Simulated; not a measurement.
# A defect in a wire: V wire along [100], 3 atoms a period, Co in place of one V, part 2 of 3

Aim: how much does this defect scatter, and at which energies?

DFT PBE, plane waves, PAW; relaxation of a wire's period (the session's first sound run).

So far. Step 2 (Relaxing the period): The cell's length comes to 2.810 Å with no moment.

## (3) The perfect wire

This step: DFT PBE, plane waves, PAW; channels and complex bands of a perfect wire.

At the relaxed period the Bloch states of the perfect wire are found at each energy: those that move forward count the open channels, and those that decay describe how a disturbance dies away inside the wire itself. An energy step of 0.05 eV is too coarse for the program's thermal average, and saves time.

input.yaml

```yaml
crystal:
  lattice:
    - [9.79, 0.0, 0.0]
    - [0.0, 8.295, 0.0]
    - [0.0, 0.0, 2.8098038235]
  atoms:
    - { symbol: V, position: [0.5, 0.403087398, 0.0] }
    - { symbol: V, position: [0.393113622, 0.593513564, 0.5] }
    - { symbol: V, position: [0.606886378, 0.593513564, 0.5] }
kpoints:
  mp_grid: { grid: [1, 1, 29] }
scf:
  occupations: { method: fermi_dirac, width: 0.05 }
hamiltonian:
  xc: pbe
output:
  transmission:
    e_range: [-1.5, 1.5]
    de: 0.05
    kmesh: [1, 1]
    reduced_basis: true
    leads: [[0, 0]]
basis:
  ecutwfc: "340 eV"
```

Run with:

```sh
$ dft run input.yaml --threads 8 --pin off --max-ram 16384MiB --backend cpu --events-out ev --progress --plain --runs-dir out
```

Numbers of over 12 decimals in the logs are rounded to 6 here.

Log:

```text
Warning: basis.ecutwfc = 340 eV is below the records' recommended 420 eV, and the density's cutoff is lower with it unless basis.ecutrho_ratio is high enough to keep the records' density cutoff: compare with a run at a higher cutoff
[...]
Crystal: 3 atoms, lattice volume = 228.179 Å³
Basis set: ecut = 340 eV, 3241 PW (Γ)
Bands: 24, of which v1, the nominal top of the filled ones, is band 20 counted from 1 (19 counted from 0)
Symmetry: 4 space group operations
[...]
k-points: 15 of 29
[...]
SCF iter   1: F=—  HF=-8730.770172 eV  |F-HF|=—  |Δ(HF+E_count)|=         —  Δρ=1.01e-2  dr2=4.09e-1  ethr=1.77e-3  ⟨swp⟩=7.1  Hψ=1615  notcnv=0
[...]
SCF iter  10: F=-8730.741698 eV  HF=-8730.741698 eV  |F-HF|=7.55e-9  |Δ(HF+E_count)|=   3.70e-7  Δρ=3.83e-6  dr2=6.29e-8  ethr=2.56e-10  ⟨swp⟩=4.6  Hψ=1053  notcnv=0
SCF 1 converged in 10 iterations: F = -8730.741698 eV  dr2 = 6.29e-8
[...]
transmission: 4 of 24 steps passed
transmission: 8 of 24 steps passed
[...]
transmission: 24 of 24 steps passed
SCF converged after 10 iterations
Free energy (F): -8730.741698 eV
[...]
Internal energy: -8730.708078 eV  (E = F + TS)
E sigma→0 (E₀):  -8730.724888 eV
Entropy (-TS):   -0.033620 eV (-11.207 meV/atom)
Fermi energy:    0.200684 eV
[...]
--- Band table (eV; the first three rows and the last of 15) ---
  k-point 0: bands = [... 16 lower, -0.7712, -0.6133, 0.1835, 0.2701, 0.6573, 0.6597, 0.9936, 1.1123]
  k-point 1: bands = [... 16 lower, -0.7734, -0.6430, 0.1485, 0.2611, 0.6808, 0.6837, 0.9966, 1.1278]
  k-point 2: bands = [... 16 lower, -0.8102, -0.6833, 0.0587, 0.2095, 0.7434, 0.7733, 0.9986, 1.1767]
  k-point 14: bands = [... 16 lower, -0.8394, -0.3129, 0.3349, 0.7963, 0.9614, 0.9651, 1.7201, 1.9955]
--- Transmission ---
  basis      : 577 plane waves across, 4 finite elements along
  points     : 1, standing for a mesh of 1 x 1
  energies   : 61 from -1.500000 to 1.500000 eV about the Fermi level, 0.050000 eV apart; the leads are filled to 0.000000 eV, and channels, transmission and decay are at 0.000000 eV
  crystal 0  : V3, at the sites [0, 0], period 2.8098 Å: whole cells are its period
    offset         : up to 0.0000 Å between an atom of the period and one for which it stands
    channels       : 3.000000e0 a spin
    conductance    : none, the energies end too early or step too widely for 300 K: set another output.transmission.e_range or a lower de, or, where they end at an eighth of basis.ecutwfc, a higher one
```

Elapsed: 13 s, on 8 threads of Arm Neoverse V2, shared host; peak memory 1.2 GiB; 74 s of CPU time.

This step gave:

```yaml
energy_at_zero_smearing: -8730.7249 eV
channels_at_the_energy_nearest_the_fermi_level_one_spin: 3
band_gap: 0 eV
```

The open channels of the lead, one spin by energy, zero at the Fermi level:

energy (eV), open channels of the lead, one spin and a bar from the least value:
```
    -1.50       2.00 ######
    -1.35       4.00 ##################
    -1.20       6.00 ##############################
    -1.05       4.00 ##################
    -0.95       2.00 ######
    -0.80       3.00 ############
    -0.65       3.00 ############
    -0.50       4.00 ##################
    -0.35       4.00 ##################
    -0.20       4.00 ##################
    -0.05       4.00 ##################
     0.00       3.00 ############
     0.05       3.00 ############
     0.20       1.00 
     0.35       1.00 
     0.50       5.00 ########################
     0.65       4.00 ##################
     0.80       3.00 ############
     0.95       4.00 ##################
     1.05       4.00 ##################
     1.20       4.00 ##################
     1.35       4.00 ##################
     1.50       4.00 ##################
```

The slowest values at each energy, most degenerate partners merged, listed up to 1.5 1/Å. Table of Im kz of the slowest decaying states by energy, zero at the Fermi level:

```tsv
energy (eV)	decay 1 (Å⁻¹)	decay 2 (Å⁻¹)	decay 3 (Å⁻¹)	decay 4 (Å⁻¹)
-1.400	0.0723	0.271	0.284	0.319
-1.200	0.231	0.345	0.434	0.824
-1.000	0.158	0.189	0.355	0.785
-0.800	0.0541	0.130	0.167	0.337
-0.600	0.0330	0.158	0.205	0.319
-0.400	0.185	0.233	0.328	0.332
-0.200	0.182	0.239	0.338	0.518
0.000	0.0552	0.143	0.228	0.330
0.200	0.0747	0.129	0.150	0.196
0.400	0.105	0.115	0.117	0.157
0.600	0.184	0.195	0.203	0.295
0.800	0.0367	0.0578	0.182	0.189
1.000	0.0966	0.174	0.189	0.259
1.200	0.0653	0.221	0.250	0.280
1.400	0.112	0.206	0.296	0.374
```

At the computed energy nearest the Fermi level there are 3 channels a spin.

## (4) Relaxing the junction

This step: DFT PBE, plane waves, PAW; relaxation of a junction in a wire, ends held.

System of this step: V wire along [100], 3 atoms a period, Co in place of one V. The cell holds 27 atoms: 26 V and 1 Co. Its edges and angles: a = 9.790 Å, b = 8.295 Å, c = 25.288 Å, α = 90.0°, β = 90.0°, γ = 90.0°. Regions: held atoms, 18 atoms (18 V); free atoms, 9 atoms (8 V and 1 Co). Vacuum lies along a and b. The structure's axis is c.

9 atoms at the defect are free to relax, while 18 stay where the perfect wire has them, so that the ends still repeat as a lead. The cutoff is set under the files' recommended one to save time.

input.yaml

```yaml
crystal:
  lattice:
    - [9.79, 0.0, 0.0]
    - [0.0, 8.295, 0.0]
    - [0.0, 0.0, 25.2882344114]
  atoms:
    - { symbol: V, position: [0.5, 0.403087398, 0.0] }
    - { symbol: V, position: [0.393113622, 0.593513564, 0.055555556] }
    - { symbol: V, position: [0.606886378, 0.593513564, 0.055555556] }
    - { symbol: V, position: [0.5, 0.403087398, 0.111111111] }
    - { symbol: V, position: [0.393113622, 0.593513564, 0.166666667] }
    - { symbol: V, position: [0.606886378, 0.593513564, 0.166666667] }
    - { symbol: V, position: [0.5, 0.403087398, 0.222222222] }
    - { symbol: V, position: [0.393113622, 0.593513564, 0.277777778] }
    - { symbol: V, position: [0.606886378, 0.593513564, 0.277777778] }
    - { symbol: V, position: [0.5, 0.403087398, 0.333333333] }
    - { symbol: V, position: [0.393113622, 0.593513564, 0.388888889] }
    - { symbol: V, position: [0.606886378, 0.593513564, 0.388888889] }
    - { symbol: Co, position: [0.5, 0.403087398, 0.444444444], spin: 2.0 }
    - { symbol: V, position: [0.393113622, 0.593513564, 0.5] }
    - { symbol: V, position: [0.606886378, 0.593513564, 0.5] }
    - { symbol: V, position: [0.5, 0.403087398, 0.555555556] }
    - { symbol: V, position: [0.393113622, 0.593513564, 0.611111111] }
    - { symbol: V, position: [0.606886378, 0.593513564, 0.611111111] }
    - { symbol: V, position: [0.5, 0.403087398, 0.666666667] }
    - { symbol: V, position: [0.393113622, 0.593513564, 0.722222222] }
    - { symbol: V, position: [0.606886378, 0.593513564, 0.722222222] }
    - { symbol: V, position: [0.5, 0.403087398, 0.777777778] }
    - { symbol: V, position: [0.393113622, 0.593513564, 0.833333333] }
    - { symbol: V, position: [0.606886378, 0.593513564, 0.833333333] }
    - { symbol: V, position: [0.5, 0.403087398, 0.888888889] }
    - { symbol: V, position: [0.393113622, 0.593513564, 0.944444444] }
    - { symbol: V, position: [0.606886378, 0.593513564, 0.944444444] }
magnetization:
  spin_polarized: true
kpoints:
  mp_grid: { grid: [1, 1, 1] }
scf:
  occupations: { method: fermi_dirac, width: 0.1 }
hamiltonian:
  xc: pbe
relax:
  constraints:
    - { sites: [0, 1, 2, 3, 4, 5, 6, 7, 8, 18, 19, 20, 21, 22, 23, 24, 25, 26] }
  f_tol: 0.07
  max_steps: 30
basis:
  ecutwfc: "340 eV"
```

Log:

```text
[...]
Warning: crystal.symmetry: narrowed to the stabiliser of the relax constraints — unitary ops 4 → 2; lowered at sites 7, 8, 16, 17 (the operations that carried what is held of a site onto what its image site leaves free; the constrained walk keeps no symmetry that its constraints do not admit)
[...]
Crystal: 27 atoms, lattice volume = 2053.608 Å³
Basis set: ecut = 340 eV, 29285 PW (Γ), exchange–correlation on 120×100×320 points (8 copies of the dense FFT grid, shifted against one another)
Bands: 215, of which v1, the nominal top of the filled ones, is band 178 counted from 1 (177 counted from 0)
Symmetry: 2 space group operations
k-points: 1
[...]
Starting moments: Σ|m| = 2 μB on 1 of 27 sites
[...]
SCF iter   1: F=—  HF=-80855.730768 eV  |F-HF|=—  |Δ(HF+E_count)|=         —  Δρ=2.84e-2 (↑2.81e-2 ↓2.84e-2)  dr2=2.51e2  dr2_m=1.36e-1  M=2.347 μB ∫|m|=2.746 μB  β_m=0.30  ethr=3.10e-3  ⟨swp⟩=8.5  Hψ=1906  notcnv=0
[...]
SCF iter  17: F=-80790.756907 eV  HF=-80790.756963 eV  |F-HF|=5.60e-5  |Δ(HF+E_count)|=   1.73e-6  Δρ=3.60e-5 (↑1.93e-5 ↓3.60e-5)  dr2=7.02e-5  dr2_m=6.18e-6  M=2.729 μB ∫|m|=3.302 μB  ethr=2.82e-8  ⟨swp⟩=2.0  Hψ=1139  notcnv=0
SCF 1 converged in 17 iterations: F = -80790.756907 eV  dr2 = 7.02e-5
[...]
relax step   1: F+E_penalty+E_count = -80790.75690713 eV  Δ(F+E_penalty+E_count) = +0.000e0 eV  max|allowed force component| = 5.674e-1 eV/Å  Δτ_max = 0.0000 Å  (17 SCF iters, dr2 threshold 1.00e-4 eV, accepted)
[...]
SCF iter   1: F=—  HF=-80790.889506 eV  |F-HF|=—  |Δ(HF+E_count)|=         —  Δρ=3.87e-3 (↑3.75e-3 ↓3.87e-3)  dr2=2.64e0  dr2_m=6.30e-2  M=2.884 μB ∫|m|=3.416 μB  β_m=0.30  ethr=6.59e-4  ⟨swp⟩=1.0  Hψ=1353  notcnv=0
eigensolver tolerance schedule calibrated: the retry pair's looser diagonalisation under-reported the residual by θ = 0.11 (0.17/decade); ethr = c·dr2/N_el runs at the constant in force after the calibration composes with the one it found (an armed cap, an earlier calibration), c = 3.5e-2
[...]
SCF iter   2: F=—  HF=-80790.833977 eV  |F-HF|=—  |Δ(HF+E_count)|=   5.55e-2  Δρ=2.25e-3 (↑2.24e-3 ↓2.25e-3)  dr2=9.50e-1  dr2_m=2.96e-2  M=2.817 μB ∫|m|=3.359 μB  β_m=0.47  ethr=2.62e-4  ⟨swp⟩=2.0  Hψ=438  notcnv=0
[...]
SCF iter  13: F=-80790.834778 eV  HF=-80790.834790 eV  |F-HF|=1.20e-5  |Δ(HF+E_count)|=   2.45e-6  Δρ=1.29e-5 (↑8.97e-6 ↓1.29e-5)  dr2=1.30e-5  dr2_m=5.15e-7  M=2.593 μB ∫|m|=3.143 μB  ethr=2.00e-9  ⟨swp⟩=2.0  Hψ=1380  notcnv=0
SCF 2 converged in 13 iterations: F = -80790.834778 eV  dr2 = 1.30e-5
relax step   2: F+E_penalty+E_count = -80790.83477758 eV  Δ(F+E_penalty+E_count) = -7.787e-2 eV  max|allowed force component| = 3.641e-1 eV/Å  Δτ_max = 0.0915 Å  (13 SCF iters, dr2 threshold 2.01e-5 eV, accepted)
SCF iter   1: F=—  HF=-80791.286499 eV  |F-HF|=—  |Δ(HF+E_count)|=         —  Δρ=9.10e-3 (↑9.10e-3 ↓9.00e-3)  dr2=1.44e1  dr2_m=2.74e-1  M=2.732 μB ∫|m|=3.244 μB  β_m=0.30  ethr=3.10e-3  ⟨swp⟩=5.5  Hψ=1372  notcnv=0
[...]
SCF iter  14: F=-80790.907773 eV  HF=-80790.907776 eV  |F-HF|=2.69e-6  |Δ(HF+E_count)|=   7.21e-7  Δρ=9.47e-6 (↑9.47e-6 ↓4.85e-6)  dr2=3.15e-6  dr2_m=5.71e-7  M=2.313 μB ∫|m|=2.891 μB  ethr=2.33e-9  ⟨swp⟩=3.0  Hψ=1351  notcnv=0
SCF 3 converged in 14 iterations: F = -80790.907773 eV  dr2 = 3.15e-6
relax step   3: F+E_penalty+E_count = -80790.90777318 eV  Δ(F+E_penalty+E_count) = -7.300e-2 eV  max|allowed force component| = 8.749e-2 eV/Å  Δτ_max = 0.1958 Å  (14 SCF iters, dr2 threshold 8.29e-6 eV, accepted)
[...]
relax step   4: F+E_penalty+E_count = -80790.92828459 eV  Δ(F+E_penalty+E_count) = -2.051e-2 eV  max|allowed force component| = 1.124e-1 eV/Å  Δτ_max = 0.1541 Å  (18 SCF iters, accepted)
[...]
relax step   5: F+E_penalty+E_count = -80790.93255366 eV  Δ(F+E_penalty+E_count) = -4.269e-3 eV  max|allowed force component| = 8.633e-2 eV/Å  Δτ_max = 0.1138 Å  (17 SCF iters, accepted)
SCF iter   1: F=—  HF=-80790.939929 eV  |F-HF|=—  |Δ(HF+E_count)|=         —  Δρ=7.70e-4 (↑7.70e-4 ↓7.39e-4)  dr2=7.71e-2  dr2_m=1.88e-3  M=2.177 μB ∫|m|=2.774 μB  β_m=0.65  ethr=6.24e-4  ⟨swp⟩=2.5  Hψ=737  notcnv=0
[...]
SCF iter  13: F=-80790.936688 eV  HF=-80790.936688 eV  |F-HF|=1.95e-8  |Δ(HF+E_count)|=   2.17e-8  Δρ=9.96e-7 (↑9.96e-7 ↓7.19e-7)  dr2=3.30e-8  dr2_m=9.09e-9  M=2.172 μB ∫|m|=2.768 μB  ethr=2.82e-11  ⟨swp⟩=3.0  Hψ=1422  notcnv=0
SCF 6 converged in 13 iterations: F = -80790.936688 eV  dr2 = 3.30e-8
relax step   6: F+E_penalty+E_count = -80790.93668847 eV  Δ(F+E_penalty+E_count) = -4.135e-3 eV  max|allowed force component| = 6.611e-2 eV/Å  Δτ_max = 0.0245 Å  (13 SCF iters, accepted)
SCF converged after 13 iterations
Magnetization: 2.1724 μB (178.5862 up, 176.4138 down)
Absolute magnetization: 2.7904 μB (∫|ρ↑−ρ↓|, with the PAW one-centre terms)
[...]
Per-site moments (μB) at R_I (Å): [(0.00411159, 0.972995), (0.00652757, 0.863295), (0.00652757, 0.863295), (-0.015125, 0.972995), (0.015330, 0.863295), (0.015330, 0.863295), (-0.031016, 0.972995), (-0.000439251, 0.863295), (-0.000439251, 0.863295), (0.042964, 0.969715), (0.116335, 0.822232), (0.116335, 0.822232), (1.130019, 0.970023), (0.115922, 0.822874), (0.115922, 0.822874), (0.040833, 0.972269), (-0.00120851, 0.868122), (-0.00120851, 0.868122), (-0.029182, 0.972126), (0.015131, 0.863295), (0.015131, 0.863295), (-0.016287, 0.972995), (0.00712514, 0.863295), (0.00712514, 0.863295), (0.00328212, 0.972995), (-0.00261186, 0.863295), (-0.00261186, 0.863295)]
Free energy (F): -80790.936688 eV
[...]
Internal energy: -80789.867312 eV  (E = F + TS)
E sigma→0 (E₀):  -80790.402000 eV
Entropy (-TS):   -1.069376 eV (-39.607 meV/atom)
Fermi energy:    0.194236 eV
[...]
--- Forces (eV/Å), atoms counted from 1 ---
  atom   1  V     -0.00000000    -0.08100947    -0.00856282
  atom   2  V      0.03638794     0.03704306    -0.00585454
  atom   3  V     -0.03638794     0.03704306    -0.00585454
  atom   4  V     -0.00000000    -0.07304937     0.01149571
  atom   5  V      0.03998027     0.03581988     0.01208386
  atom   6  V     -0.03998027     0.03581988     0.01208386
  atom   7  V     -0.00000000    -0.08058369     0.36416881
  atom   8  V     -0.13771062     0.01735742    -0.11489129
  atom   9  V      0.13771062     0.01735742    -0.11489129
  atom  10  V      0.00000000     0.01369046    -0.05017261
  atom  11  V      0.02888035     0.00876999     0.03094639
  atom  12  V     -0.02888035     0.00876999     0.03094639
  atom  13  Co    -0.00000000    -0.03892766    -0.00426809
  atom  14  V      0.04587947     0.02368245    -0.01401634
  atom  15  V     -0.04587947     0.02368245    -0.01401634
  atom  16  V      0.00000000     0.00572467     0.06611347
  atom  17  V      0.00322603    -0.01566605    -0.01401159
  atom  18  V     -0.00322603    -0.01566605    -0.01401159
  atom  19  V     -0.00000000    -0.05048009    -0.33738776
  atom  20  V      0.04288518     0.03228840     0.07714070
  atom  21  V     -0.04288518     0.03228840     0.07714070
  atom  22  V     -0.00000000    -0.06342815     0.00062408
  atom  23  V      0.03535195     0.03681540     0.00625020
  atom  24  V     -0.03535195     0.03681540     0.00625020
  atom  25  V     -0.00000000    -0.08112071     0.00187831
  atom  26  V      0.04019981     0.04850070     0.00043630
  atom  27  V     -0.04019981     0.04850070     0.00043630
  max |Σ_I F_I| component: 5.65e-5 eV/Å
--- Relaxed structure (6 steps of the walk, 6 accepted, 0 SCFs on fresh bases) ---
  F+E_penalty+E_count = -80790.93668847 eV   max|allowed force component| = 6.611e-2 eV/Å
  atoms:
    - { symbol: V, position: [0.500000, 0.403087398, -5.555553805058076e-11] }
    - { symbol: V, position: [0.393114, 0.593513564, 0.055556] }
    - { symbol: V, position: [0.606886, 0.593513564, 0.055556] }
    - { symbol: V, position: [0.500000, 0.403087398, 0.111111] }
    - { symbol: V, position: [0.393114, 0.593513564, 0.166667] }
    - { symbol: V, position: [0.606886, 0.593513564, 0.166667] }
    - { symbol: V, position: [0.500000, 0.403087398, 0.222222] }
    - { symbol: V, position: [0.393114, 0.593513564, 0.277778] }
    - { symbol: V, position: [0.606886, 0.593513564, 0.277778] }
    - { symbol: V, position: [0.500000, 0.424685, 0.339928] }
    - { symbol: V, position: [0.398198, 0.648670, 0.384956] }
    - { symbol: V, position: [0.601802, 0.648670, 0.384956] }
    - { symbol: Co, position: [0.500000, 0.468847, 0.445079] }
    - { symbol: V, position: [0.398118, 0.650489, 0.504696] }
    - { symbol: V, position: [0.601882, 0.650489, 0.504696] }
    - { symbol: V, position: [0.500000, 0.428444, 0.550027] }
    - { symbol: V, position: [0.392516, 0.596590, 0.612587] }
    - { symbol: V, position: [0.607484, 0.596590, 0.612587] }
    - { symbol: V, position: [0.500000, 0.403087398, 0.666667] }
    - { symbol: V, position: [0.393114, 0.593513564, 0.722222] }
    - { symbol: V, position: [0.606886, 0.593513564, 0.722222] }
    - { symbol: V, position: [0.500000, 0.403087398, 0.777778] }
    - { symbol: V, position: [0.393114, 0.593513564, 0.833333] }
    - { symbol: V, position: [0.606886, 0.593513564, 0.833333] }
    - { symbol: V, position: [0.500000, 0.403087398, 0.888889] }
    - { symbol: V, position: [0.393114, 0.593513564, 0.944444] }
    - { symbol: V, position: [0.606886, 0.593513564, 0.944444] }
```

The job ended after 68 s (8 threads; peak memory 2.2 GiB; 8.5 min of CPU time).

The steps of the relaxation:

```tsv
step	energy less that of the first step (eV)	largest force component (eV/Å)
1	0.0000	0.5674
2	-0.0779	0.3641
3	-0.1509	0.0875
4	-0.1714	0.1124
5	-0.1756	0.0863
6	-0.1798	0.0661
```

The atoms that moved most (Å):

```tsv
atom	dx	dy	dz	length
Co13	0.000	0.545	0.016	0.546
V15	-0.049	0.473	0.119	0.490
V14	0.049	0.473	0.119	0.490
V12	-0.050	0.458	-0.099	0.471
V11	0.050	0.458	-0.099	0.471
V16	0.000	0.210	-0.140	0.253
V10	0.000	0.179	0.167	0.245
V17	-0.006	0.026	0.037	0.046
```

Numbers from this step:

```yaml
energy_at_zero_smearing: -80790.4020 eV
total_moment: 2.172 μB
absolute_moment: 2.790 μB
```

Site moment by element, in μB:

```tsv
element	atoms	mean	spread (r.m.s.)	least	largest
V	26	0.02	0.04	-0.03	0.12
Co	1	1.13	0.00	1.13	1.13
```

The atoms farthest from the mean of their element:

```tsv
atom	x, y, z (Å)	site moment (μB)
V12	5.89, 5.38, 9.73	0.12
V11	3.90, 5.38, 9.73	0.12
V14	3.90, 5.40, 12.76	0.12
V15	5.89, 5.40, 12.76	0.12
V7	4.89, 3.34, 5.62	-0.03
V19	4.89, 3.34, 16.86	-0.03
V22	4.89, 3.34, 19.67	-0.02
V4	4.89, 3.34, 2.81	-0.02
```

The largest force component on a free atom ends at 0.066 eV/Å, under the limit of 0.07. Co ends nearest to V at 2.35 Å, V at 2.35 Å, V at 2.35 Å, V at 2.35 Å, V at 2.68 Å and V at 2.68 Å; its sphere holds +1.13 μB. 4 atoms of the wire itself, hydrogen apart, moved by over 0.45 Å, up to 0.49 Å.

(Continued in part 3 of 3.)

[Logs are printed without paths, hosts, clocks, repeated set-up lines and the standing remarks that a program may print on its own settings, such as how far it seeks lower states.]

[Hosts, paths, dates, database ids (printed as entryN), source tags and the programs' standing remarks are cut or masked in the printed files.]
